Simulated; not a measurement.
A run of the program is set up as follows.

Contents of input.yaml:

```yaml
crystal:
  lattice:
    - [1.85143, 1.06892, 7.0317]
    - [-1.85143, 1.06892, 7.0317]
    - [0.0, -2.13785, 7.0317]
  atoms:
    - { symbol: Sn, position: [0.0, 0.0, 0.0] }
    - { symbol: S, position: [0.26329, 0.26329, 0.26329] }
    - { symbol: S, position: [0.73671, 0.73671, 0.73671] }
hamiltonian:
  xc: pbe
  pseudopotentials: { kind: paw }
kpoints:
  mp_grid: { grid: [8, 8, 8] }
scf:
  occupations: { method: fermi_dirac, width: 0.05 }
output:
  forces: true
  stress: true
  eigenvalues: true
  write_density: true
  write_potential: true
  elf: true
  volumetric_format: npy
relax:
  f_tol: 0.01
  max_steps: 40
  cell: { stress_tol: 0.05 }
```

Potentials or basis: built-in PAW.

Run with:

```sh
$ dft run input.yaml --threads 2 --pin off --max-ram 5632MiB --backend cpu --events-out ev --progress --plain --runs-dir out
```

Task: Estimate the band gap on the k mesh.

Result: 1.47 eV, indirect (least direct gap 1.69 eV).

Final structure:
```
Sn S
1.0
     1.85143    1.06892    7.03170
    -1.85143    1.06892    7.03170
     0.00000   -2.13785    7.03170
Sn S
1 2
Direct
  0.00000 0.00000 0.00000
  0.26329 0.26329 0.26329
  0.73671 0.73671 0.73671
```

Caveat: the plane-wave basis is chosen anew once the cell has moved, so the energies of steps on either side of that aren't comparable; spin-orbit coupling is left out, which moves the levels of the heavy elements. A k mesh can miss the band edges.

Cost: the PBE cell relaxation behind this (3 atoms in its input) took 5.6 s of wall time on 2 threads of Arm Neoverse V2, with a peak memory of 0.4 GiB. The host was shared with other jobs. The program was a development build.
